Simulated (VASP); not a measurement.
# CeO (Fm-3m) in VASP: further runs

The runs below take CeO through single point, with PBE+U, r2SCAN+U.

All numbers are computed with VASP 6.6.1; they aren't measurements. Logs are shortened: lines on timing, memory, paths and dates and some standing lists are left out, and cuts for length are marked.

## Step 1: Starting point

The structure is cubic, space group Fm-3m (No. 225). The conventional cell has a = 4.852 Å, b = 4.852 Å, c = 4.852 Å, α = 90.00°, β = 90.00°, γ = 90.00°. Around Ce (site symmetry m-3m) lie 6 O at 2.43 Å. Around O (site symmetry m-3m) lie 6 Ce at 2.43 Å.

The cell comes from a database or a generator and needn't be the stable form of this composition.

## Step 2: Single point, PBE+U, collinear spin, ferromagnetic start

File INCAR:

```
SYSTEM = CeO
PREC = Accurate
ENCUT = 520
EDIFF = 1E-6
ISMEAR = 0
SIGMA = 0.05
LREAL = .FALSE.
LASPH = .TRUE.
NELM = 100
ALGO = Normal
ISIF = 2
LWAVE = .FALSE.
LCHARG = .TRUE.
ISPIN = 2
MAGMOM = 1 0
LORBIT = 11
LMAXMIX = 6
LDAU = .TRUE.
LDAUTYPE = 2
LDAUL = 3 -1
LDAUU = 6 0
LDAUJ = 0 0
LDAUPRINT = 1
GGA = PE
LELF = .TRUE.
LVHAR = .TRUE.
```

File KPOINTS:

```
regular mesh
0
G
  7 7 7
  0 0 0
```

File POSCAR:

```
CeO
1.0
    0.0000000000      2.4259607300      2.4259607300
    2.4259607300      0.0000000000      2.4259607300
    2.4259607300      2.4259607300      0.0000000000
Ce O
1 1
Direct
    0.5000000000      0.5000000000      0.5000000000
    0.0000000000      0.0000000000      0.0000000000
```

Potentials or basis: VASP PAW PBE potentials, release 64 (Ce, O).

On the command line:

```sh
cat potpaw_PBE.64/Ce/POTCAR potpaw_PBE.64/O/POTCAR > POTCAR
mpirun -np 1 vasp_std > vasp.out
```

OUTCAR:

```text
SYSTEM = CeO
   PREC = Accurate
   ENCUT = 520
   EDIFF = 1E-6
   ISMEAR = 0
   LREAL = .FALSE.
   LASPH = .TRUE.
   NELM = 100
   ISIF = 2
   ISPIN = 2
   LORBIT = 11
   GGA = PE

 ion  position               nearest neighbor table
   1  0.500  0.500  0.500-   2 2.43   2 2.43   2 2.43   2 2.43   2 2.43   2 2.43
   2  0.000  0.000  0.000-   1 2.43   1 2.43   1 2.43   1 2.43   1 2.43   1 2.43

  LATTYP: Found a face centered cubic cell.
 ALAT       =     4.8519214600

  Lattice vectors:

 A1 = (   0.0000000000,   2.4259607300,   2.4259607300)
 A2 = (   2.4259607300,   0.0000000000,   2.4259607300)
 A3 = (   2.4259607300,   2.4259607300,   0.0000000000)

Analysis of symmetry for initial positions (statically):
=====================================================================
 Subroutine PRICEL returns:
 Original cell was already a primitive cell.

 Routine SETGRP: Setting up the symmetry group for a
 face centered cubic supercell.

 Subroutine GETGRP returns: Found 48 space group operations
 (whereof 48 operations were pure point group operations)
 out of a pool of 48 trial point group operations.

The static configuration has the point symmetry O_h .

Analysis of symmetry for dynamics (positions and initial velocities):
=====================================================================
 Subroutine PRICEL returns:
 Original cell was already a primitive cell.

 Routine SETGRP: Setting up the symmetry group for a
 face centered cubic supercell.

 Subroutine GETGRP returns: Found 48 space group operations
 (whereof 48 operations were pure point group operations)
 out of a pool of 48 trial point group operations.

The dynamic configuration has the point symmetry O_h .

Analysis of structural, dynamic, and magnetic symmetry:
=====================================================================
 Subroutine PRICEL returns:
 Original cell was already a primitive cell.

 Routine SETGRP: Setting up the symmetry group for a
 face centered cubic supercell.

 Subroutine GETGRP returns: Found 48 space group operations
 (whereof 48 operations were pure point group operations)
 out of a pool of 48 trial point group operations.

The overall configuration has the point symmetry O_h .

 Subroutine INISYM returns: Found 48 space group operations
 (whereof 48 operations are pure point group operations),
 and found     1 'primitive' translations

----------------------------------------------------------------------------------------

                                     Primitive cell

  volume of cell :      28.5549

  direct lattice vectors                    reciprocal lattice vectors
     0.000000000  2.425960730  2.425960730    -0.206103913  0.206103913  0.206103913
     2.425960730  0.000000000  2.425960730     0.206103913 -0.206103913  0.206103913
     2.425960730  2.425960730  0.000000000     0.206103913  0.206103913 -0.206103913

  length of vectors
     3.430826566  3.430826566  3.430826566     0.356982449  0.356982449  0.356982449

  position of ions in fractional coordinates (direct lattice)
     0.500000000  0.500000000  0.500000000
     0.000000000  0.000000000  0.000000000

  ion indices of the primitive-cell ions
   primitive index   ion index
                 1           1
                 2           2

[... 139 lines left out ...]
  o =  0.0130  v =  0.0000  0.0000  0.0000  0.0000  0.0000  0.0000  0.0000 -0.0107  0.0000  0.0139  0.0000 -0.7904 -0.0015 -0.6123      0.0000  0.0000  0.0000  0.0000  0.0000  0.0000  0.0000  0.0000  0.0000  0.0000  0.0000  0.0000  0.0000  0.0000
  o =  0.0130  v =  0.0000 -0.0000 -0.0000  0.0000  0.0003 -1.0000  0.0002  0.0000  0.0000  0.0000  0.0000  0.0000  0.0000  0.0000      0.0000  0.0000  0.0000  0.0000  0.0000  0.0000  0.0000  0.0000  0.0000  0.0000  0.0000  0.0000  0.0000  0.0000
  o =  0.0130  v =  0.6123 -0.0000 -0.7905 -0.0000 -0.0124  0.0000 -0.0096  0.0000  0.0000  0.0000  0.0000  0.0000  0.0000  0.0000      0.0000  0.0000  0.0000  0.0000  0.0000  0.0000  0.0000  0.0000  0.0000  0.0000  0.0000  0.0000  0.0000  0.0000
  o =  0.0130  v =  0.0096  0.0000 -0.0124  0.0000  0.7905  0.0003  0.6123  0.0000  0.0000  0.0000  0.0000  0.0000  0.0000  0.0000      0.0000  0.0000  0.0000  0.0000  0.0000  0.0000  0.0000  0.0000  0.0000  0.0000  0.0000  0.0000  0.0000  0.0000
  o =  0.0431  v =  0.0000  0.0000  0.0000  0.0000  0.0000  0.0000  0.0000 -0.7902 -0.0000 -0.6121 -0.0001 -0.0196 -0.0000  0.0253      0.0000  0.0000  0.0000  0.0000  0.0000  0.0000  0.0000  0.0000  0.0000  0.0000  0.0000  0.0000  0.0000  0.0000
  o =  0.0431  v =  0.0000  0.0000  0.0000  0.0000  0.0000  0.0000  0.0000  0.0253 -0.0000  0.0196 -0.0001 -0.6121 -0.0000  0.7902      0.0000  0.0000  0.0000  0.0000  0.0000  0.0000  0.0000  0.0000  0.0000  0.0000  0.0000  0.0000  0.0000  0.0000
  o =  0.0431  v =  0.0000  0.0000  0.0000  0.0000  0.0000  0.0000  0.0000 -0.0001 -0.0000 -0.0001  1.0000 -0.0001  0.0000  0.0001      0.0000  0.0000  0.0000  0.0000  0.0000  0.0000  0.0000  0.0000  0.0000  0.0000  0.0000  0.0000  0.0000  0.0000
  o =  0.0432  v =  0.7904 -0.0000  0.6123  0.0002  0.0118  0.0000 -0.0152  0.0000  0.0000  0.0000  0.0000  0.0000  0.0000  0.0000      0.0000  0.0000  0.0000  0.0000  0.0000  0.0000  0.0000  0.0000  0.0000  0.0000  0.0000  0.0000  0.0000  0.0000
  o =  0.0432  v =  0.0152  0.0000  0.0118 -0.0007 -0.6123  0.0000  0.7904  0.0000  0.0000  0.0000  0.0000  0.0000  0.0000  0.0000      0.0000  0.0000  0.0000  0.0000  0.0000  0.0000  0.0000  0.0000  0.0000  0.0000  0.0000  0.0000  0.0000  0.0000
  o =  0.0432  v = -0.0001  0.0000 -0.0001  1.0000 -0.0004  0.0000  0.0006  0.0000  0.0000  0.0000  0.0000  0.0000  0.0000  0.0000      0.0000  0.0000  0.0000  0.0000  0.0000  0.0000  0.0000  0.0000  0.0000  0.0000  0.0000  0.0000  0.0000  0.0000
  o =  0.2698  v =  0.0000 -1.0000  0.0000 -0.0000 -0.0000  0.0000  0.0000  0.0000  0.0000  0.0000  0.0000  0.0000  0.0000  0.0000      0.0000  0.0000  0.0000  0.0000  0.0000  0.0000  0.0000  0.0000  0.0000  0.0000  0.0000  0.0000  0.0000  0.0000
  o =  0.2702  v =  0.0000  0.0000  0.0000  0.0000  0.0000  0.0000  0.0000  0.0000  1.0000 -0.0000  0.0000 -0.0000 -0.0000  0.0000      0.0000  0.0000  0.0000  0.0000  0.0000  0.0000  0.0000  0.0000  0.0000  0.0000  0.0000  0.0000  0.0000  0.0000

 number of electron      18.0000001 magnetization       0.0004480

 Free energy of the ion-electron system (eV)
  ---------------------------------------------------
  ext. energy  EPLUGINS =         0.00000000
  ---------------------------------------------------
  free energy    TOTEN  =       -13.97612473 eV

  energy without entropy =      -13.97605950  energy(sigma->0) =      -13.97609212

 E-fermi :  11.6683     XC(G=0): -12.2794

 val. band max:       11.5679339363   @ k =  -0.4286   0.1429   0.0000
 cond. band min:      11.7693369639   @ k =  -0.2857   0.4286   0.1429
 fundamental gap:      0.2014030276
 Fermi energy:        11.6683476252

 spin component 1

 k-point     1 :       0.0000    0.0000    0.0000
  band No.  band energies     occupation
      1     -24.6920      1.00000
      2      -8.4444      1.00000
      3      -6.1281      1.00000
      4      -6.1281      1.00000
      5      -6.1281      1.00000
      6       6.4082      1.00000
      7       6.4082      1.00000
      8       6.4082      1.00000
      9      10.9765      1.00000
     10      11.7861      0.00044
     11      11.7861      0.00044
     12      11.7861      0.00044
[... 310 lines left out ...]
  band No.  band energies     occupation
      1     -24.0576      1.00000
      2     -10.0407      1.00000
      3      -7.9624      1.00000
      4      -7.3799      1.00000
      5      -5.5543      1.00000
      6       4.9780      1.00000
      7       6.4934      1.00000
      8       7.0019      1.00000
      9      11.0022      1.00000
     10      11.7706      0.00191
     11      12.1140      0.00000
     12      13.0217      0.00000
     13      13.0691      0.00000
     14      13.1305      0.00000
 Fermi energy:        11.6683476252

 spin component 2

 k-point     1 :       0.0000    0.0000    0.0000
  band No.  band energies     occupation
      1     -24.6918      1.00000
      2      -8.4444      1.00000
      3      -6.1280      1.00000
      4      -6.1280      1.00000
      5      -6.1280      1.00000
      6       6.4083      1.00000
      7       6.4083      1.00000
      8       6.4083      1.00000
      9      10.9745      1.00000
     10      11.7864      0.00042
     11      11.7864      0.00042
     12      11.7864      0.00042
[... 311 lines left out ...]
      1     -24.0576      1.00000
      2     -10.0407      1.00000
      3      -7.9621      1.00000
      4      -7.3797      1.00000
      5      -5.5542      1.00000
      6       4.9780      1.00000
      7       6.4935      1.00000
      8       7.0020      1.00000
      9      11.0027      1.00000
     10      11.7693      0.00214
     11      12.1133      0.00000
     12      13.0219      0.00000
     13      13.0694      0.00000
     14      13.1310      0.00000

------------------------ aborting loop because EDIFF is reached ----------------------------------------

  FORCE on cell =-STRESS in cart. coord.  units (eV):
  Direction    XX          YY          ZZ          XY          YZ          ZX
  --------------------------------------------------------------------------------------
  -------------------------------------------------------------------------------------
  Total        3.5882562      3.5882562      3.5882562     -0.0000000      0.0000000     -0.0000000
  in kB      201.3319635    201.3319635    201.3319635     -0.0000000      0.0000000     -0.0000000
  external PRESSURE =     201.3319635 kB  Pullay stress =       0.0000000 kB

 VOLUME and BASIS-vectors are now :
 -----------------------------------------------------------------------------
  energy-cutoff  :      520.00
  volume of cell :       28.55
      direct lattice vectors                 reciprocal lattice vectors
     0.000000000  2.425960730  2.425960730    -0.206103913  0.206103913  0.206103913
     2.425960730  0.000000000  2.425960730     0.206103913 -0.206103913  0.206103913
     2.425960730  2.425960730  0.000000000     0.206103913  0.206103913 -0.206103913

 POSITION                                       TOTAL-FORCE (eV/Angst)
 -----------------------------------------------------------------------------------
      2.42596      2.42596      2.42596        -0.000000     -0.000000     -0.000000
      0.00000      0.00000      0.00000         0.000000      0.000000      0.000000
 -----------------------------------------------------------------------------------
    total drift:                                0.000000      0.000000      0.000000

  FREE ENERGIE OF THE ION-ELECTRON SYSTEM (eV)
  ---------------------------------------------------
  free  energy   TOTEN  =       -13.9761247340 eV

  energy  without entropy=      -13.9760594961  energy(sigma->0) =      -13.97609212

 total charge

# of ion       s       p       d       f       tot
--------------------------------------------------
    1        2.009   5.743   1.194   0.868   9.814
    2        1.570   3.473   0.000   0.000   5.043
--------------------------------------------------
tot          3.579   9.216   1.194   0.868  14.857

 magnetization (x)

# of ion       s       p       d       f       tot
--------------------------------------------------
    1       -0.000   0.000   0.000  -0.000  -0.000
    2       -0.000  -0.000   0.000   0.000  -0.000
--------------------------------------------------
tot         -0.000  -0.000   0.000  -0.000  -0.000
```

Run time: 64 s. Hardware: 1 thread of Intel Xeon 6975P-C (Granite Rapids), shared host; peak memory 0.2 GiB.

Results:

- Free energy: -13.9761 eV
- Pressure: 20.1 GPa
- Band gap on the k mesh: 0.20 eV, indirect (least direct gap 0.77 eV)
- Net moment: 0.00 μB per cell
- Valence electrons inside the program's atomic spheres: Ce 9.81; O 5.04

Eigenvalues of the final occupation matrices:
```tsv
site	spin	trace	eigenvalues
site 1 f	1	0.44	0.01 0.01 0.01 0.04 0.04 0.04 0.27
site 1 f	2	0.44	0.01 0.01 0.01 0.04 0.04 0.04 0.27
```

Caveat: the magnetic or orbital state may not be the lowest; spin-orbit coupling is left out, which moves the levels of the heavy elements; an odd mesh through Γ misses points on the zone boundary, where band edges often lie.

## Step 3: Single point, PBE+U, collinear spin, antiferromagnetic start

File INCAR:

```
PREC = Accurate ; ENCUT = 520
EDIFF = 1E-7 ; ISMEAR = 0
SIGMA = 0.05 ; LREAL = F
LASPH = T ; NELM = 100
ALGO = Normal ; ISIF = 2
LWAVE = F ; LCHARG = F
ISPIN = 2 ; MAGMOM = 1 -1 0 0
LORBIT = 11 ; LMAXMIX = 6
LDAU = T ; LDAUTYPE = 2
LDAUL = 3 -1 ; LDAUU = 6 0
LDAUJ = 0 0 ; LDAUPRINT = 1
GGA = PE ; NBANDS = 30
```

File KPOINTS:

```
Automatic mesh
0
Gamma
  7 7 7
```

File POSCAR:

```
CeO
1.0
    2.4259607300      2.4259607300      4.8519214600
    2.4259607300     -2.4259607300      0.0000000000
    2.4259607300      2.4259607300      0.0000000000
Ce O
2 2
Direct
    0.5000000000      0.0000000000      0.5000000000
    0.0000000000      0.5000000000      0.5000000000
    0.0000000000      0.0000000000      0.0000000000
    0.5000000000      0.5000000000      0.0000000000
```

Potentials or basis: VASP PAW PBE potentials, release 64 (Ce, O).

On the command line:

```sh
cat potpaw_PBE.64/Ce/POTCAR potpaw_PBE.64/O/POTCAR > POTCAR
mpirun -np 1 vasp_std > vasp.out
```

It took 3.1 min on 1 thread of Intel Xeon 6975P-C (Granite Rapids), shared host; peak memory 0.29 GiB.

The run converged. Its results:

* Free energy: -27.9272 eV
* Pressure: 20.3 GPa
* Band gap on the k mesh: none (metal or under the smearing width)
* Net moment: 0.00 μB per cell
* Valence electrons inside the program's atomic spheres: Ce 9.82; O 5.04

Stress tensor (GPa, compression positive):
```
20.34  0.00  0.00
 0.00 20.34  0.00
 0.00  0.00 20.19
```

Levels at points of the mesh, in eV from the Fermi level:
Spin up:
| k point | band 15 | band 16 | band 17 | band 18 | band 19 | band 20 | band 21 | band 22 |
| --- | --- | --- | --- | --- | --- | --- | --- | --- |
| (0.00, 0.00, 0.00) | -4.73 | -4.21 | -3.40 | -0.65 | 0.15 | 0.15 | 0.15 | 0.30 |
Spin down:
```csv
k point,band 15,band 16,band 17,band 18,band 19,band 20,band 21,band 22
"(0.00, 0.00, 0.00)",-4.73,-4.21,-3.40,-0.65,0.15,0.15,0.15,0.30
```

Eigenvalues of the final occupation matrices:
```
    site  spin  trace                         eigenvalues
site 1 f     1   0.44  0.01 0.01 0.01 0.04 0.04 0.04 0.27
site 1 f     2   0.44  0.01 0.01 0.01 0.04 0.04 0.04 0.27
site 2 f     1   0.44  0.01 0.01 0.01 0.04 0.04 0.04 0.27
site 2 f     2   0.44  0.01 0.01 0.01 0.04 0.04 0.04 0.27
```

Caveat: the magnetic or orbital state may not be the lowest; spin-orbit coupling is left out, which moves the levels of the heavy elements.

## Step 4: Single point, PBE+U, collinear spin, zero start

File INCAR:

```
SYSTEM = CeO
  PREC = Accurate
  ENCUT = 520
  EDIFF = 1E-6
  ISMEAR = 0
  SIGMA = 0.05
  LREAL = .FALSE.
  LASPH = .TRUE.
  NELM = 120
  ALGO = Normal
  ISIF = 2
  LWAVE = .FALSE.
  LCHARG = .FALSE.
  ISPIN = 2
  MAGMOM = 0 0
  LORBIT = 11
  LMAXMIX = 6
  LDAU = .TRUE.
  LDAUTYPE = 2
  LDAUL = 3 -1
  LDAUU = 6 0
  LDAUJ = 0 0
  LDAUPRINT = 1
  GGA = PE
  NBANDS = 20
```

File KPOINTS:

```
Automatic mesh
0
G
  7 7 7
  0 0 0
```

File POSCAR:

```
CeO
1.0
    0.0000000000      2.4259607300      2.4259607300
    2.4259607300      0.0000000000      2.4259607300
    2.4259607300      2.4259607300      0.0000000000
Ce O
1 1
Direct
    0.5000000000      0.5000000000      0.5000000000
    0.0000000000      0.0000000000      0.0000000000
```

On the command line:

```sh
cat potpaw_PBE.64/Ce/POTCAR potpaw_PBE.64/O/POTCAR > POTCAR
mpirun -np 1 vasp_std > vasp.out
```

Run time: 31 s. Hardware: 1 thread of Intel Xeon 6975P-C (Granite Rapids), shared host; peak memory 0.19 GiB.

It converged, with:

```
Free energy                                           : -13.9761 eV
Pressure                                              : 20.2 GPa
Band gap on the k mesh                                : 0.20 eV, indirect (least direct gap 0.77 eV)
Net moment                                            : 0.00 μB per cell
Valence electrons inside the program's atomic spheres : Ce 9.81; O 5.04
```

Levels at points of the mesh, in eV from the valence-band top:
Spin up:
```csv
k point,band 7,band 8,band 9,band 10,band 11,band 12
"(0.00, 0.00, 0.00)",-5.16,-5.16,-0.60,0.22,0.22,0.22
```
Spin down:
| k point | band 7 | band 8 | band 9 | band 10 | band 11 | band 12 |
| --- | --- | --- | --- | --- | --- | --- |
| (0.00, 0.00, 0.00) | -5.16 | -5.16 | -0.59 | 0.22 | 0.22 | 0.22 |

Eigenvalues of the final occupation matrices:
```tsv
site	spin	trace	eigenvalues
site 1 f	1	0.44	0.01 0.01 0.01 0.04 0.04 0.04 0.27
site 1 f	2	0.44	0.01 0.01 0.01 0.04 0.04 0.04 0.27
```

Caveat: the magnetic or orbital state may not be the lowest; spin-orbit coupling is left out, which moves the levels of the heavy elements; an odd mesh through Γ misses points on the zone boundary, where band edges often lie.

(Part 1 of 2 ends here.)
